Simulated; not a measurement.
# Migration: Be started in the widest void in zincblende BAs, 65 atoms, charge +2

Theory: DFT, PBEsol, PAW, plane waves.

Command:

```sh
dft run in.yaml --threads 8 --pin off --max-ram 118750MiB --runs-dir r --events-out ev --progress --plain --backend cuda --devices 0, --max-vram 170GiB
```

The input less its lattice and atoms:

```yaml
crystal:
  symmetry: { detect: false }
kpoints:
  mp_grid: { grid: [1, 1, 1], shift: [0.25, 0.25, 0.25] }
hamiltonian:
  xc: pbesol
total_charge: 2
scf:
  occupations: { method: fermi_dirac, width: 0.01 }
neb:
  images: 5
  f_tol: 0.06
  max_iterations: 90
  relax_end_points: true
```

First end, relaxed:

```
B As Be
1.0
     9.53576    0.00000    0.00000
     0.00000    9.53576    0.00000
     0.00000    0.00000    9.53576
B As Be
32 32 1
Direct
  0.00010 0.99986 0.00082
  0.99944 0.99916 0.49907
  0.00057 0.49994 0.00006
  0.00012 0.49975 0.50068
  0.50020 0.00030 0.00006
  0.50002 0.99985 0.50069
  0.50060 0.50035 0.00209
  0.49966 0.49938 0.50014
  0.24987 0.24963 0.00062
  0.24243 0.24214 0.49263
  0.24507 0.75502 0.00551
  0.24988 0.75012 0.50011
  0.75527 0.24483 0.00547
  0.75040 0.24962 0.50012
  0.75077 0.75051 0.00101
  0.75532 0.75504 0.49525
  0.24886 0.99915 0.24964
  0.25047 0.99985 0.75024
  0.25048 0.49975 0.25035
  0.24988 0.49938 0.74988
  0.75062 0.99986 0.25031
  0.74984 0.00030 0.75043
  0.74983 0.49994 0.25079
  0.75183 0.50036 0.75083
  0.99943 0.24859 0.24965
  0.00013 0.25021 0.75023
  0.00012 0.75034 0.25032
  0.00057 0.74957 0.75043
  0.50001 0.25019 0.25035
  0.49963 0.24961 0.74988
  0.50022 0.74957 0.25080
  0.50062 0.75155 0.75085
  0.12510 0.12484 0.12528
  0.12295 0.12269 0.62584
  0.12425 0.62490 0.12696
  0.12548 0.62568 0.62481
  0.62516 0.12399 0.12695
  0.62594 0.12522 0.62482
  0.62658 0.62632 0.12626
  0.63194 0.63167 0.62037
  0.37463 0.37436 0.12568
  0.36591 0.36562 0.61616
  0.37614 0.87619 0.12668
  0.37463 0.87517 0.62486
  0.87645 0.37586 0.12668
  0.87544 0.37437 0.62485
  0.87575 0.87548 0.12595
  0.87647 0.87621 0.62635
  0.37564 0.12265 0.37317
  0.37457 0.12522 0.87618
  0.37459 0.62568 0.37572
  0.37019 0.63159 0.88213
  0.87505 0.12484 0.37532
  0.87674 0.12399 0.87538
  0.87675 0.62490 0.37444
  0.87602 0.62632 0.87680
  0.12295 0.37536 0.37316
  0.12548 0.37433 0.87616
  0.12510 0.87478 0.37531
  0.12423 0.87649 0.87538
  0.62594 0.37432 0.37572
  0.63183 0.36994 0.88210
  0.62518 0.87650 0.37444
  0.62658 0.87577 0.87680
  0.49655 0.49636 0.74661
```

The last end differs by the jump below and was relaxed too.

Atom 65 (Be) jumps. The converged band:

```csv
image,path length (Å),energy (eV),x of the mover (Å),y (Å),z (Å)
0,0.00,0.000,4.735,4.733,7.120
1,0.30,0.041,4.879,4.877,7.265
2,0.60,0.082,5.042,5.039,7.428
3,1.00,-0.081,5.270,5.268,7.656
4,1.40,-0.536,5.500,5.497,7.886
5,1.80,-0.994,5.726,5.723,8.112
6,2.20,-1.191,5.944,5.942,8.332
```

Highest image (2):

```xyz
65
Lattice="9.5358 0.0000 0.0000 0.0000 9.5358 0.0000 0.0000 0.0000 9.5358" Properties=species:S:1:pos:R:3 pbc="T T T"
B     0.0030    0.0004    0.0146
B     0.0113    0.0088    4.7676
B     0.0023    4.7698    0.0011
B     9.5310    4.7661    4.7717
B     4.7723    9.5356    0.0011
B     4.7686    9.5284    4.7717
B     4.7658    4.7633    0.0044
B     4.7668    4.7643    4.7398
B     2.3783    2.3758    9.5349
B     2.3724    2.3699    4.7584
B     2.3369    7.2239    0.0766
B     2.3783    7.1463    4.7643
B     7.2264    2.3344    0.0766
B     7.1488    2.3758    4.7643
B     7.1561    7.1536    0.0064
B     7.2264    7.2239    4.7228
B     2.3816    0.0088    2.3974
B     2.3856    9.5284    7.1547
B     2.3856    4.7661    2.3812
B     2.3537    4.7642    7.1528
B     7.1644    0.0004    2.3890
B     7.1508    9.5356    7.1583
B     7.1508    4.7698    2.3883
B     7.1541    4.7633    7.1518
B     0.0113    2.3791    2.3974
B     9.5310    2.3831    7.1547
B     0.0030    7.1619    2.3890
B     0.0023    7.1483    7.1583
B     4.7686    2.3831    2.3812
B     4.7668    2.3512    7.1528
B     4.7723    7.1483    2.3883
B     4.7658    7.1515    7.1518
As    1.1960    1.1935    1.2027
As    1.1964    1.1939    5.9692
As    1.1810    5.9644    1.2128
As    1.1831    5.9664    5.9551
As    5.9669    1.1785    1.2128
As    5.9689    1.1805    5.9551
As    5.9690    5.9665    1.1939
As    6.0193    6.0168    5.8327
As    3.5658    3.5632    1.1910
As    3.5752    3.5727    5.9613
As    3.5922    8.3702    1.2230
As    3.5658    8.3382    5.9518
As    8.3727    3.5896    1.2230
As    8.3407    3.5633    5.9518
As    8.3496    8.3471    1.1999
As    8.3727    8.3702    5.9782
As    3.5832    1.1939    3.5824
As    3.5690    1.1805    8.3550
As    3.5690    5.9664    3.5691
As    3.4467    6.0167    8.4053
As    8.3525    1.1935    3.5821
As    8.3625    1.1785    8.3529
As    8.3625    5.9644    3.5670
As    8.3436    5.9665    8.3550
As    1.1964    3.5807    3.5824
As    1.1830    3.5665    8.3550
As    1.1960    8.3499    3.5821
As    1.1810    8.3600    8.3529
As    5.9689    3.5665    3.5691
As    6.0192    3.4442    8.4053
As    5.9669    8.3600    3.5670
As    5.9690    8.3411    8.3550
Be    5.0416    5.0392    7.4275
```

(1) What are the barriers forward and back?

Time: 18 s of wall time on one NVIDIA GB200 with 8 processor threads, on a host shared with other runs; peak host memory 2.5 GiB.

Answers

(1) 0.082 eV forward and 1.273 eV back, at the single k point (¼, ¼, ¼) without its symmetry partners and without charge corrections. The two differ because the ends are different sites or relaxed into different distortions; from the lower end the barrier is the larger one. The one k point singles out an axis, so the ends can be distorted along it and jumps that symmetry makes equal can differ. The highest image climbed; that it is a first-order saddle isn't proved.
